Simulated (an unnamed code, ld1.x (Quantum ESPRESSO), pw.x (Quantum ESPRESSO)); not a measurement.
C: does the TM potential hold in the solid?

ld1.x (Quantum ESPRESSO) 7.5 input, shortened:

```
&input
   title='C', zed=6., rel=1, dft='PW', iswitch=3,
   config='[He] 2s2 2p2 3d-2'
 /
 &inputp
   pseudotype=2, tm=.true., lloc=-1, rcloc=1.45,
   nlcc=.false.
 /
3
2S  1  0   2.00   0.00  1.15  1.15  0.0
2P  2  1   2.00   0.00  2.22  2.22  0.0
3D  3  2  -2.00   0.50  1.70  1.70  0.0
 &test
   configts(1)='2s2 2p2'
 /
```

Crystal test: fcc C in pw.x 7.5, no spin, 18³ k-points, Fermi–Dirac smearing 0.01 Ry, cutoffs 110/440 Ry. The reference is all-electron LAPW (unnamed code) with the same functional, mesh and smearing; V0 and B0 come from Birch–Murnaghan fits to the pressures at five volumes. Errors are pseudo minus all-electron; Δ is the rms difference of the E(V) curves that follow from these fits, minima aligned, over ±6 % about the mean V0. Mesh and smearing are coarse, so the numbers serve the comparison and aren't converged zero-temperature values; the lattice is a test structure that the element need not adopt.

All-electron: a0 = 3.017 Å (V0 = 6.86 Å³/atom), B0 = 179.7 GPa.

Q: How far does the potential miss the all-electron equation of state?

A: mean pressure error (GPa): +1.82; a0 (Å): 3.027; a0 error (%): +0.35; B0 error (%): -3.4; Δ (meV/atom): 2.7. The largest radius (2.22 bohr) exceeds half the bond length (2.03 bohr), so the spheres overlap, which is one possible source of error among others.

```json
{"V (Å³/atom)": "6.669", "P all-electron (GPa)": "5.47", "P pseudo (GPa)": "7.31"}
{"V (Å³/atom)": "6.845", "P all-electron (GPa)": "0.53", "P pseudo (GPa)": "2.38"}
{"V (Å³/atom)": "7.020", "P all-electron (GPa)": "-3.87", "P pseudo (GPa)": "-2.04"}
{"V (Å³/atom)": "7.196", "P all-electron (GPa)": "-7.78", "P pseudo (GPa)": "-5.97"}
{"V (Å³/atom)": "7.371", "P all-electron (GPa)": "-11.27", "P pseudo (GPa)": "-9.49"}
```

Q: At the middle volume, how do free energy and pressure move when the wave cutoff is lowered (ecutrho kept at four times it)?

A:

```csv
cutoff (Ry),shift of F (meV/atom),shift of P (GPa)
50,+46.3,-0.09
66,+34.7,-1.28
88,+8.0,-0.92
```

The run at the middle volume (195 k-points, 4 iterations) took about 14 s on one core of a shared host (Neoverse-V1, 32 threads, 247 GiB, load 16).
